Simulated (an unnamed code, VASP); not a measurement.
## TiC in VASP and in the unnamed code

```xyz
8
Lattice="3.0128 0.0000 0.0000 0.0000 3.0128 0.0000 0.0000 0.0000 25.6493" Properties=species:S:1:pos:R:3 pbc="T T T"
Ti    0.0000    0.0000    6.0000
Ti    1.5064    1.5064    8.1159
Ti    0.0000    0.0000   10.2146
Ti    1.5064    1.5064   12.2887
C     1.5064    1.5064    6.0000
C     0.0000    0.0000    8.0665
C     1.5064    1.5064   10.2200
C     0.0000    0.0000   12.3674
```

Alike in both runs: task single point; functional LDA; k mesh 12 × 12 × 1; occupations methfessel-paxton of order 1, width 0.1 eV; no spin polarisation.

```csv
,VASP,unnamed code
version,VASP 6.6.1,unnamed code
potentials or method,"VASP PAW LDA potentials, release 64 (Ti_sv, C)","scalar-relativistic, plane waves, PAW"
plane-wave cutoff (eV),520,420
valence electrons in the cell,64,64
```

|  | VASP | unnamed code | unnamed code less VASP |
| --- | --- | --- | --- |
| gap on the k mesh at the Fermi level (eV) | none | none | - |
| rms of the force components (eV/Å) | 0.342 | 0.345 | +0.0030 |

A gap of «none» marks a metal or a gap that the smearing closes. The unnamed code warned: «pseudo_functional_mismatch».

How long it took:

- unnamed code: 12 s of wall time on 4 threads of an Arm Neoverse V1, started by `dft run input.yaml --threads 4 --pin off --max-ram 10240MiB --backend cpu --events-out ev --progress --plain --runs-dir out`.

Each time is that of a single run on a host shared with other jobs, which can slow it. A run may also have computed things that aren't shown. The unnamed code was a development build.
